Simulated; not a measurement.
# Zn2SeS: a trial structure relaxed, part 2 of 2

Aim: relax a trial structure of Zn2SeS and see where it ends, then test the end with a random kick.

DFT PBE, scalar-relativistic, plane waves, PAW. The steps go on from the part before.

### 6 Kicked and relaxed without symmetry

Atoms are moved at random (σ = 0.05 Å a coordinate) and the cell is strained at random (σ = 1.5 % a component).

input.yaml reads:

```yaml
crystal:
  lattice:
    - [3.8591210561, 0.0381159786, -0.0082805196]
    - [-1.8965510731, 3.371669159, 0.0374596237]
    - [-0.0271145213, 0.1259825627, 12.7766484741]
  atoms:
    - { symbol: Zn, position: [0.0082926884, 0.005954102, 0.0162677603] }
    - { symbol: Zn, position: [-0.0063819673, 0.0154860817, 0.4778071116] }
    - { symbol: Zn, position: [0.3543685023, 0.6812646964, 0.2516583924] }
    - { symbol: Zn, position: [0.6571401471, 0.3238016744, 0.7517543644] }
    - { symbol: Se, position: [0.0132839165, 0.0078548445, 0.6844969115] }
    - { symbol: Se, position: [0.6497160961, 0.3211584035, 0.939151189] }
    - { symbol: S, position: [0.0086442837, -0.0029213058, 0.191246238] }
    - { symbol: S, position: [0.3149363332, 0.6474015033, 0.4376180328] }
basis:
  ecutwfc: 420
kpoints:
  mp_grid: { grid: [6, 6, 1] }
hamiltonian:
  xc: pbe
scf:
  occupations: { method: gaussian, width: 0.1 }
  lower_state_search: "off"
output:
  forces: true
  stress: true
  eigenvalues: true
relax:
  adjacent_minimum: "off"
  f_tol: 0.025
  max_steps: 60
  cell: { stress_tol: 0.25 }
```

Launch:

```bash
dft run input.yaml --threads 4 --pin off --max-ram 8192MiB --backend cpu --events-out ev --progress --plain --runs-dir out
```

Output:

```text
Warning: RAYON_NUM_THREADS=4 ignored (pool sized by the plan → 4); use --threads N
Engine: dft, x86_64-unknown-linux-gnu
Pseudopotentials: kind: paw
Pseudopotential: Zn, paw, valence charge 12, recommended cutoff 420 eV (normal), Zn.paw
Pseudopotential: Se, paw, valence charge 16, recommended cutoff 420 eV (normal), Se.paw
Pseudopotential: S, paw, valence charge 6, recommended cutoff 420 eV (normal), S.paw
Functional definition: PBE
  parameter kappa = 0.804
  parameter beta = 0.06672455060314922
  exchange = pbe_x(kappa = kappa, mu = beta*pi^2/3)
  correlation = pbe_c(beta = beta)
Crystal: 8 atoms, lattice volume = 167.152 Å³
Basis set: ecut = 420 eV, 3301 PW (Γ), exchange–correlation on 54×54×180 points (8 copies of the dense FFT grid, shifted against one another)
Bands: 56, of which v1, the nominal top of the filled ones, is band 46 counted from 1 (45 counted from 0)
Symmetry: 1 space group operations
Space group: P1 (ITA 1), of the structure as read, at distance tolerance 5.5e-5 Å
k-points: 20 of 36 (time reversal used)
Non-local potential: Zn, projectors of the file, l = 0: 2, l = 1: 2, l = 2: 3, l = 3: 1
Non-local potential: Se, projectors of the file, l = 0: 2, l = 1: 2, l = 2: 3, l = 3: 1
Non-local potential: S, projectors of the file, l = 0: 2, l = 1: 2, l = 2: 2
PAW form: soft (Blöchl's): semilocal exchange-correlation on the pseudo side does not see the compensation charge
PAW one-centre angular grid: Zn, 590 points (default); XC on 64 Gauss nodes
PAW one-centre angular grid: Se, 590 points (default); XC on 64 Gauss nodes
PAW one-centre angular grid: S, 110 points (default); XC on 64 Gauss nodes
Initial density: superposition of atomic densities (neutral atoms: chi_scale 0, normalization atom), corrected by the library's trained network
Initial wavefunctions: pseudopotential atomic-orbital guess
Functional: x = pbe(κ = 0.804, μ = 0.2195149727645171), c = pbe(β = 0.06672455060314922)
SCF iter   1: F=—  HF=-26024.006417 eV  |F-HF|=—  |Δ(HF+E_count)|=         —  Δρ=8.42e-4  dr2=2.79e-3  ethr=1.77e-3  ⟨swp⟩=8.3  Hψ=4953  notcnv=0  defer=1
preconditioner: auto → Resta (q_TF=auto, 2.470 Å⁻¹)  ε∞=6.0  [insulator: Δε(μ)=0.885 eV  Ē_g=10.908 eV  σ=0.100 eV  W_gap=1.00  n_scr=52 (ndim 8)  ℏωp=24.4 eV  f_vac=0.067  D(μ)=0.00/eV (n_scr^D=0)  ε∞_Penn≈6.0]
SCF iter   2: F=—  HF=-26024.006288 eV  |F-HF|=—  |Δ(HF+E_count)|=   1.29e-4  Δρ=5.19e-4  dr2=1.03e-3  ethr=3.03e-6  ⟨swp⟩=2.1  Hψ=2199  notcnv=0  defer=1
SCF iter   3: F=—  HF=-26024.006314 eV  |F-HF|=—  |Δ(HF+E_count)|=   2.61e-5  Δρ=2.73e-4  dr2=1.08e-4  ethr=1.12e-6  ⟨swp⟩=2.0  Hψ=1980  notcnv=0  defer=1
SCF iter   4: F=—  HF=-26024.006245 eV  |F-HF|=—  |Δ(HF+E_count)|=   6.91e-5  Δρ=1.02e-4  dr2=2.46e-5  ethr=1.18e-7  ⟨swp⟩=2.0  Hψ=1980  notcnv=0  defer=1
SCF iter   5: F=—  HF=-26024.006237 eV  |F-HF|=—  |Δ(HF+E_count)|=   7.62e-6  Δρ=6.80e-5  dr2=7.88e-6  ethr=2.67e-8  ⟨swp⟩=2.0  Hψ=1700  notcnv=0  defer=1
SCF iter   6: F=—  HF=-26024.006237 eV  |F-HF|=—  |Δ(HF+E_count)|=   2.66e-8  Δρ=2.33e-5  dr2=1.93e-6  ethr=8.57e-9  ⟨swp⟩=2.0  Hψ=1764  notcnv=0  defer=1
SCF iter   7: F=—  HF=-26024.006238 eV  |F-HF|=—  |Δ(HF+E_count)|=   6.60e-7  Δρ=8.69e-6  dr2=2.59e-7  ethr=2.10e-9  ⟨swp⟩=2.0  Hψ=1980  notcnv=0  defer=1
SCF iter   8: F=-26024.006238 eV  HF=-26024.006238 eV  |F-HF|=1.87e-8  |Δ(HF+E_count)|=   2.40e-7  Δρ=2.30e-6  dr2=1.41e-8  ethr=1.09e-10  ⟨swp⟩=8.3  Hψ=4942  notcnv=0
SCF 1 converged in 8 iterations: F = -26024.006238 eV  dr2 = 1.41e-8
relax step   1: F+E_penalty+E_count = -26024.00623804 eV  Δ(F+E_penalty+E_count) = +0.000e0 eV  max|allowed force component| = 1.247e0 eV/Å  Δτ_max = 0.0000 Å  P = +3.539 GPa  Ω = 167.152 Å³  (8 SCF iters, dr2 threshold 1.00e-7 eV, accepted)
Crystal: 8 atoms, lattice volume = 171.118 Å³
Basis set: ecut = 420 eV, 3385 PW (Γ), exchange–correlation on 54×54×180 points (8 copies of the dense FFT grid, shifted against one another)
Initial density: handed on by an earlier stage of this run
Initial wavefunctions: those handed on with the density
iter 1 solved again at ethr=7.73e-5 eV; its pass at ethr=3.10e-3 eV (dr2=7.11e-2 eV) is discarded
SCF iter   1: F=—  HF=-26024.339312 eV  |F-HF|=—  |Δ(HF+E_count)|=         —  Δρ=8.07e-3  dr2=7.15e-2  ethr=7.73e-5  ⟨swp⟩=1.1  Hψ=6095  notcnv=0
preconditioner: auto → Resta (q_TF=auto, 2.460 Å⁻¹)  ε∞=5.9  [insulator: Δε(μ)=1.175 eV  Ē_g=10.841 eV  σ=0.100 eV  W_gap=1.00  n_scr=52 (ndim 8)  ℏωp=24.1 eV  f_vac=0.076  D(μ)=0.00/eV (n_scr^D=0)  ε∞_Penn≈5.9]
SCF iter   2: F=—  HF=-26024.320120 eV  |F-HF|=—  |Δ(HF+E_count)|=   1.92e-2  Δρ=3.83e-3  dr2=1.58e-2  ethr=7.73e-5  ⟨swp⟩=2.0  Hψ=1874  notcnv=0
SCF iter   3: F=—  HF=-26024.317274 eV  |F-HF|=—  |Δ(HF+E_count)|=   2.85e-3  Δρ=1.47e-3  dr2=2.69e-3  ethr=1.72e-5  ⟨swp⟩=2.0  Hψ=2061  notcnv=0  defer=1
SCF iter   4: F=—  HF=-26024.316268 eV  |F-HF|=—  |Δ(HF+E_count)|=   1.01e-3  Δρ=4.84e-4  dr2=6.46e-4  ethr=2.92e-6  ⟨swp⟩=2.0  Hψ=1750  notcnv=0  defer=1
SCF iter   5: F=—  HF=-26024.316257 eV  |F-HF|=—  |Δ(HF+E_count)|=   1.09e-5  Δρ=1.20e-4  dr2=5.47e-5  ethr=7.02e-7  ⟨swp⟩=2.0  Hψ=1829  notcnv=0  defer=1
SCF iter   6: F=—  HF=-26024.316267 eV  |F-HF|=—  |Δ(HF+E_count)|=   1.03e-5  Δρ=4.87e-5  dr2=8.45e-6  ethr=5.94e-8  ⟨swp⟩=2.0  Hψ=1882  notcnv=0  defer=1
SCF iter   7: F=—  HF=-26024.316269 eV  |F-HF|=—  |Δ(HF+E_count)|=   1.43e-6  Δρ=2.59e-5  dr2=1.55e-6  ethr=9.18e-9  ⟨swp⟩=2.0  Hψ=1982  notcnv=0  defer=1
SCF iter   8: F=-26024.316269 eV  HF=-26024.316270 eV  |F-HF|=5.32e-7  |Δ(HF+E_count)|=   1.10e-6  Δρ=1.99e-5  dr2=4.80e-7  ethr=8.70e-10  ⟨swp⟩=9.6  Hψ=5738  notcnv=0
SCF 2 converged in 8 iterations: F = -26024.316269 eV  dr2 = 4.80e-7
relax step   2: F+E_penalty+E_count = -26024.31626923 eV  Δ(F+E_penalty+E_count) = -3.100e-1 eV  max|allowed force component| = 5.336e-1 eV/Å  Δτ_max = 0.1146 Å  P = +1.435 GPa  Ω = 171.118 Å³  energy of the carried Pulay correction = -1.548e-3 eV  (8 SCF iters, dr2 threshold 8.00e-7 eV, accepted)
Crystal: 8 atoms, lattice volume = 176.102 Å³
Basis set: ecut = 420 eV, 3499 PW (Γ), exchange–correlation on 54×54×180 points (8 copies of the dense FFT grid, shifted against one another)
iter 1 solved again at ethr=4.83e-5 eV; its pass at ethr=3.10e-3 eV (dr2=4.44e-2 eV) is discarded
SCF iter   1: F=—  HF=-26024.409078 eV  |F-HF|=—  |Δ(HF+E_count)|=         —  Δρ=6.63e-3  dr2=4.58e-2  ethr=4.83e-5  ⟨swp⟩=1.1  Hψ=5116  notcnv=0
preconditioner: auto → Resta (q_TF=auto, 2.448 Å⁻¹)  ε∞=5.9  [insulator: Δε(μ)=1.273 eV  Ē_g=10.715 eV  σ=0.100 eV  W_gap=1.00  n_scr=52 (ndim 8)  ℏωp=23.7 eV  f_vac=0.085  D(μ)=0.00/eV (n_scr^D=0)  ε∞_Penn≈5.9]
SCF iter   2: F=—  HF=-26024.395514 eV  |F-HF|=—  |Δ(HF+E_count)|=   1.36e-2  Δρ=3.09e-3  dr2=9.84e-3  ethr=4.83e-5  ⟨swp⟩=2.1  Hψ=1524  notcnv=0
SCF iter   3: F=—  HF=-26024.393584 eV  |F-HF|=—  |Δ(HF+E_count)|=   1.93e-3  Δρ=1.24e-3  dr2=1.72e-3  ethr=1.07e-5  ⟨swp⟩=2.0  Hψ=1758  notcnv=0
SCF iter   4: F=—  HF=-26024.392874 eV  |F-HF|=—  |Δ(HF+E_count)|=   7.09e-4  Δρ=3.44e-4  dr2=3.96e-4  ethr=1.87e-6  ⟨swp⟩=2.0  Hψ=1747  notcnv=0
SCF iter   5: F=—  HF=-26024.392908 eV  |F-HF|=—  |Δ(HF+E_count)|=   3.40e-5  Δρ=1.00e-4  dr2=3.79e-5  ethr=4.31e-7  ⟨swp⟩=2.1  Hψ=1465  notcnv=0
SCF iter   6: F=—  HF=-26024.392924 eV  |F-HF|=—  |Δ(HF+E_count)|=   1.56e-5  Δρ=4.09e-5  dr2=3.37e-6  ethr=4.12e-8  ⟨swp⟩=2.0  Hψ=2018  notcnv=0
SCF iter   7: F=—  HF=-26024.392926 eV  |F-HF|=—  |Δ(HF+E_count)|=   1.95e-6  Δρ=3.37e-5  dr2=1.42e-6  ethr=8.70e-10  ⟨swp⟩=8.0  Hψ=6136  notcnv=0
SCF iter   8: F=-26024.392926 eV  HF=-26024.392926 eV  |F-HF|=1.01e-7  |Δ(HF+E_count)|=   9.25e-8  Δρ=1.26e-5  dr2=2.26e-7  ethr=8.70e-10  ⟨swp⟩=6.0  Hψ=5078  notcnv=0
SCF 3 converged in 8 iterations: F = -26024.392926 eV  dr2 = 2.26e-7
relax step   3: F+E_penalty+E_count = -26024.39292576 eV  Δ(F+E_penalty+E_count) = -7.666e-2 eV  max|allowed force component| = 1.696e-1 eV/Å  Δτ_max = 0.0858 Å  P = -0.489 GPa  Ω = 176.102 Å³  energy of the carried Pulay correction = -3.443e-3 eV  (8 SCF iters, dr2 threshold 8.00e-7 eV, accepted)
[... 11 lines left out ...]
relax step   4: F+E_penalty+E_count = -26024.39879325 eV  Δ(F+E_penalty+E_count) = -5.867e-3 eV  max|allowed force component| = 3.051e-2 eV/Å  Δτ_max = 0.0216 Å  P = -0.054 GPa  Ω = 174.819 Å³  energy of the carried Pulay correction = -2.960e-3 eV  (6 SCF iters, dr2 threshold 8.00e-7 eV, accepted)
[... 11 lines left out ...]
relax step   5: F+E_penalty+E_count = -26024.39912097 eV  Δ(F+E_penalty+E_count) = -3.277e-4 eV  max|allowed force component| = 3.736e-3 eV/Å  Δτ_max = 0.0087 Å  P = +0.006 GPa  Ω = 174.648 Å³  energy of the carried Pulay correction = -2.896e-3 eV  (6 SCF iters, dr2 threshold 5.82e-8 eV, accepted)
Initial wavefunctions: pseudopotential atomic-orbital guess (no wavefunctions were taken with the density)
iter 1 solved again at ethr=2.04e-7 eV; its pass at ethr=3.10e-3 eV (dr2=1.88e-4 eV) is discarded
SCF iter   1: F=—  HF=-26024.386007 eV  |F-HF|=—  |Δ(HF+E_count)|=         —  Δρ=6.32e-4  dr2=2.13e-5  ethr=2.04e-7  ⟨swp⟩=3.0  Hψ=7803  notcnv=0
preconditioner: auto → Resta (q_TF=auto, 2.452 Å⁻¹)  ε∞=5.9  [insulator: Δε(μ)=1.335 eV  Ē_g=10.745 eV  σ=0.100 eV  W_gap=1.00  n_scr=52 (ndim 8)  ℏωp=23.8 eV  f_vac=0.079  D(μ)=0.00/eV (n_scr^D=0)  ε∞_Penn≈5.9]
SCF iter   2: F=—  HF=-26024.397743 eV  |F-HF|=—  |Δ(HF+E_count)|=   1.17e-2  Δρ=3.27e-4  dr2=9.34e-6  ethr=2.31e-8  ⟨swp⟩=2.0  Hψ=1837  notcnv=0
SCF iter   3: F=—  HF=-26024.401608 eV  |F-HF|=—  |Δ(HF+E_count)|=   3.86e-3  Δρ=8.36e-5  dr2=6.39e-7  ethr=1.02e-8  ⟨swp⟩=2.0  Hψ=1818  notcnv=0
SCF iter   4: F=—  HF=-26024.401892 eV  |F-HF|=—  |Δ(HF+E_count)|=   2.84e-4  Δρ=1.22e-5  dr2=9.26e-8  ethr=6.95e-10  ⟨swp⟩=2.0  Hψ=1813  notcnv=0
SCF iter   5: F=—  HF=-26024.401895 eV  |F-HF|=—  |Δ(HF+E_count)|=   2.85e-6  Δρ=4.03e-6  dr2=1.97e-8  ethr=1.01e-10  ⟨swp⟩=2.0  Hψ=1724  notcnv=0
SCF iter   6: F=—  HF=-26024.401895 eV  |F-HF|=—  |Δ(HF+E_count)|=   2.71e-7  Δρ=2.26e-6  dr2=6.96e-9  ethr=2.15e-11  ⟨swp⟩=2.0  Hψ=1795  notcnv=0
SCF iter   7: F=-26024.401895 eV  HF=-26024.401895 eV  |F-HF|=1.28e-8  |Δ(HF+E_count)|=   1.18e-7  Δρ=8.69e-7  dr2=1.60e-9  ethr=2.17e-12  ⟨swp⟩=3.4  Hψ=4680  notcnv=0
SCF 6 converged in 7 iterations: F = -26024.401895 eV  dr2 = 1.60e-9
relax step   6: F+E_penalty+E_count = -26024.40189549 eV  Δ(F+E_penalty+E_count) = -2.775e-3 eV  max|allowed force component| = 3.686e-3 eV/Å  Δτ_max = 0.0000 Å  P = +0.003 GPa  Ω = 174.648 Å³  stress off target by 1.20e-2 GPa  SCF on the basis re-selected at this cell (its energy is not comparable with the rows above)  (7 SCF iters)
basis re-selected at this cell: Δ(F+E_penalty+E_count) = -2.775e-3 eV, ΔP = -0.003 GPa vs the last step (what re-selecting the basis moved, of the pressure what is left beyond the Pulay correction that the steps carried, after the strain that the cell walked since its last selection, with what the two solves' SCF thresholds leave and, on support functions, any second-order correction that the steps lacked; it is no measure of the basis error at this ecutwfc). This SCF's stress stands 1.20e-2 GPa from its target on what of the cell is left free (relax.cell.stress_tol is 2.50e-1 GPa) and its largest allowed force component is 3.69e-3 eV/Å (relax.f_tol is 2.50e-2 eV/Å): within both
SCF converged after 7 iterations
Free energy (F): -26024.401895 eV
Harris-Foulkes:  -26024.401895 eV  (|F-HF|=1.28e-8)
Internal energy: -26024.401895 eV  (E = F + TS)
E sigma→0 (E₀):  -26024.401895 eV
Fermi energy:    6.858601 eV
--- Per-component energies (eV) ---
  E_band       = -780.695063
  E_kinetic    = 974.261024
  E_local      = -14159.545372  (includes V_loc(G=0)·N_el)
  E_nonlocal   = 1323.283841
  E_hartree    = 6411.195995
  E_xc         = -950.196988
  E_vxc        = -577.538893  (∫ρ·V_xc dr)
  E_paw        = -12337.196753  (= ΣΔE_a)
  E_vpaw       = -1163.548117  (= ΣTr[D̂ρ^β])
  E_aug_tail   = -0.002595  (compensation charges beyond the density's cutoff)
  E_ewald      = -7286.201047
  E_smearing   = -0.000000  (= −TS)
  E_closure    = 0.000000  (closes the sum)
  Σ components = -26024.401895   (vs F -26024.401895, Δ=0.00e0)
--- Forces (eV/Å), atoms counted from 1 ---
  atom   1  Zn     0.00032312     0.00014905    -0.00186369
  atom   2  Zn     0.00032917    -0.00086785    -0.00171856
  atom   3  Zn    -0.00074699    -0.00028226    -0.00021333
  atom   4  Zn    -0.00027296     0.00082115    -0.00191500
  atom   5  Se     0.00023383     0.00077252     0.00068017
  atom   6  Se    -0.00014540    -0.00031941     0.00234584
  atom   7  S      0.00044618     0.00013073    -0.00099885
  atom   8  S     -0.00016707    -0.00040338     0.00368648
  max |Σ_I F_I| component: 3.06e-6 eV/Å
--- Stress (GPa, compression-positive) ---
        0.000893      -0.000100      -0.000004
       -0.000100      -0.002465       0.001798
       -0.000004       0.001798       0.011803
  P = ⅓ Tr σ = 0.0034 GPa (0.034 kbar)
--- Band table (eV; the first three rows and the last of 20) ---
  k-point 0: bands = ["-40.5925", "-40.5916", "-40.5876", "-40.5876", "-40.5874", "-40.5874", "-40.5797", "-40.5797", "-40.5781", "-40.5781", "-7.0641", "-6.6925", "-6.6827", "-6.2497", "-0.4482", "-0.4481", "-0.4349", "-0.4115", "-0.4114", "-0.3489", "-0.2827", "-0.2625", "-0.2623", "-0.2304", "-0.2304", "-0.0615", "-0.0615", "-0.0235", "-0.0234", "0.0622", "0.0622", "0.0851", "0.0852", "0.1818", "0.8610", "3.0434", "3.0660", "4.8768", "4.8773", "5.3055", "5.3058", "5.7621", "5.7622", "5.8872", "6.1898", "6.1899", "7.5222", "8.5232", "9.1175", "9.1678", "11.9399", "11.9409", "12.0983", "12.3859", "12.3863", "12.5240"]
  k-point 1: bands = ["-40.5925", "-40.5915", "-40.5877", "-40.5876", "-40.5874", "-40.5874", "-40.5797", "-40.5796", "-40.5781", "-40.5780", "-6.9047", "-6.5613", "-6.5517", "-6.1644", "-0.4504", "-0.4207", "-0.4141", "-0.3849", "-0.3705", "-0.3283", "-0.2680", "-0.2550", "-0.2335", "-0.2062", "-0.1951", "-0.0677", "-0.0619", "-0.0355", "-0.0199", "0.0512", "0.0639", "0.0653", "0.0887", "0.2177", "1.0850", "2.8744", "2.9212", "3.9072", "4.3091", "4.5374", "4.6743", "4.8888", "5.0365", "5.4203", "5.6742", "5.9345", "8.7245", "9.4334", "10.0788", "10.1287", "11.2634", "11.3304", "11.8079", "12.3763", "12.4666", "12.6012"]
  k-point 2: bands = ["-40.5924", "-40.5914", "-40.5877", "-40.5876", "-40.5875", "-40.5874", "-40.5796", "-40.5795", "-40.5781", "-40.5779", "-6.5272", "-6.2750", "-6.2652", "-6.0107", "-0.4366", "-0.3822", "-0.3554", "-0.2933", "-0.2882", "-0.2674", "-0.2382", "-0.2097", "-0.1816", "-0.1243", "-0.1031", "-0.0573", "-0.0455", "-0.0078", "0.0018", "0.0393", "0.0808", "0.0830", "0.1010", "0.2888", "1.3784", "1.8322", "1.9726", "2.7328", "2.9237", "3.9632", "4.0431", "4.3491", "4.5468", "4.8519", "5.1326", "5.4689", "9.1192", "9.4236", "9.7279", "10.2391", "10.6204", "11.1746", "12.2230", "12.3842", "12.6685", "13.1829"]
  k-point 19: bands = ["-40.5923", "-40.5914", "-40.5877", "-40.5876", "-40.5875", "-40.5874", "-40.5797", "-40.5793", "-40.5781", "-40.5778", "-6.2726", "-6.1234", "-6.1049", "-5.9700", "-0.4335", "-0.3485", "-0.3336", "-0.2567", "-0.2496", "-0.2268", "-0.1950", "-0.1596", "-0.1085", "-0.0907", "-0.0660", "-0.0257", "0.0013", "0.0031", "0.0988", "0.1125", "0.1234", "0.1691", "0.1969", "0.2270", "0.9386", "1.2170", "1.5406", "1.7717", "3.1630", "3.6103", "3.7061", "4.3216", "4.4370", "4.6028", "4.9122", "5.2559", "8.8754", "9.0248", "9.4300", "9.9982", "10.5521", "11.2371", "12.0241", "12.1064", "12.5958", "13.5839"]
--- Relaxed structure (5 steps of the walk, 5 accepted, 1 SCFs on fresh bases) ---
  F+E_penalty+E_count = -26024.40189549 eV   max|allowed force component| = 3.686e-3 eV/Å   (the final SCF, on the basis selected at the relaxed cell)
  cell:  # Å, volume = 174.6480 Å³
    - [3.9490410878404343, 1.9417078491646594e-5, -8.374215746013297e-6]
    - [-1.9745042085279305, 3.4200020019336623, -0.00013100391814608453]
    - [-2.1518504207083955e-5, -0.0005102206603663229, 12.931364453976546]
  atoms:
    - { symbol: Zn, position: [-3.943192810834248e-5, 1.2283104410004398e-5, 0.011032316635711607] }
    - { symbol: Zn, position: [0.00012056411146751684, 0.0003101162262256933, 0.48961780153632767] }
    - { symbol: Zn, position: [0.333484110044929, 0.6668008798295454, 0.2500824738546854] }
    - { symbol: Zn, position: [0.6664652134658307, 0.33291497011175686, 0.7502347941851305] }
    - { symbol: Se, position: [-0.000196694505612225, -0.0003874703675234895, 0.6813100263586291] }
    - { symbol: Se, position: [0.6666275550250987, 0.33332612864884253, 0.9418131149575713] }
    - { symbol: S, position: [8.894294852914582e-5, 9.877620718554413e-5, 0.19284170328958913] }
    - { symbol: S, position: [0.33344974083786566, 0.6669243162395578, 0.433067769182355] }
```

It took 40 s on 4 threads of AMD EPYC 7R43 (Zen 3), shared host; peak memory 0.66 GiB.

Step by step:

| step | energy from step 1 (eV/cell) | largest force component (eV/Å) | pressure (GPa) | volume (Å³) |
| --- | --- | --- | --- | --- |
| 1 | 0.0000 | 1.2472 | 3.54 | 167.15 |
| 2 | -0.3100 | 0.5336 | 1.44 | 171.12 |
| 3 | -0.3867 | 0.1696 | -0.49 | 176.10 |
| 4 | -0.3926 | 0.0305 | -0.05 | 174.82 |
| 5 | -0.3929 | 0.0037 | 0.01 | 174.65 |
| 6 | -0.3957 | 0.0037 | 0.00 | 174.65 |

Step 1 is the start. Step 6 repeats the geometry before it on a plane-wave basis chosen anew for that cell, so its energy need not be comparable with the rows above.

|  | before | after | change |
| --- | --- | --- | --- |
| a (Å) | 3.859 | 3.949 | +2.3 % |
| b (Å) | 3.869 | 3.949 | +2.1 % |
| c (Å) | 12.777 | 12.931 | +1.2 % |
| α (°) | 88.89 | 90.00 | +1.2 % |
| β (°) | 90.24 | 90.00 | -0.3 % |
| γ (°) | 118.79 | 120.00 | +1.0 % |
| volume (Å³/atom) | 20.89 | 21.83 | +4.5 % |
| shortest distance (Å) | 2.194 | 2.351 | +7.1 % |
| space group (0.01 Å) | P1 | P3m1 | changed |

Against the unmoved cell on the same mesh the energy changed by 0.0 meV/atom and the volume by -0.0 %. At a tolerance of 0.1 Å, which suits this loose relaxation, its space group is P3m1.

### 7 Outcome

The summary covers parts 1 to 2.

```
                              quantity                                                                        value
symmetry at the end (tolerance 0.02 Å)                                                   space group P3m1 (No. 156)
                     conventional cell  a = 3.950 Å, b = 3.950 Å, c = 12.933 Å, α = 90.00°, β = 90.00°, γ = 120.00°
                                volume                                                                21.84 Å³/atom
              energy over the elements                                                                -0.75 eV/atom
                       gap on the mesh                                                                      1.34 eV
```

The space group P3m1 (No. 156) is kept, at nearly the size of the first guess. A negative formation energy is needed for stability but isn't enough; other structures and compounds were not set against it here. The kicked cell came back to the same energy, so the end is stable against the distortions that fit this cell and this draw; modes that don't fit the cell aren't tested.
